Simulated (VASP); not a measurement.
# TlBr: self-consistent run

TlBr, molecule in box, 2 atoms in the cell. RPBE; PAW potentials Br, Tl_d (PBE set).

The cell is changed on purpose: last atom moved by 0.08 Å along z.

What the run is for: forces.

## Input

INCAR:
```
GGA = RP
ISMEAR = 0
SIGMA = 0.03
LWAVE = False
LCHARG = False
ISIF = 0
PREC = Accurate
LASPH = True
LREAL = False
ALGO = Normal
EDIFF = 1E-8
NELM = 120
GGA_COMPAT = False
ENCUT = 520
EFERMI = MIDGAP
NBANDS = 30
ADDGRID = False
```

KPOINTS:
```
k-points
0
Gamma
  1 1 1
```

POSCAR:
```
TlBr
1.0
    9.0000000000      0.0000000000      0.0000000000
    0.0000000000      9.0000000000      0.0000000000
    0.0000000000      0.0000000000     12.0000000000
Br Tl
1 1
Direct
    0.5014444400      0.5023333300      0.3937420400
    0.5014444400      0.5023333300      0.6185912900
```

Commands:
```
cat potpaw_PBE.64/Br/POTCAR potpaw_PBE.64/Tl_d/POTCAR > POTCAR
mpirun -np 1 vasp_gam > vasp.out
```

## Result

- Gap on the mesh (eV): 3.670
- Fermi level (eV): -3.757

Levels at the zone centre (eV from the valence top there):

| 1 | 2 | 3 |
|---|---|---|
| 0.000 | 0.000 | 3.670 |

The largest force is 0.009 eV/A.

VASP 6.6.1 took 93 s on 1 core (Intel Xeon Platinum 8259CL @ 2.50GHz (Skylake/Cascade Lake)), a shared host.
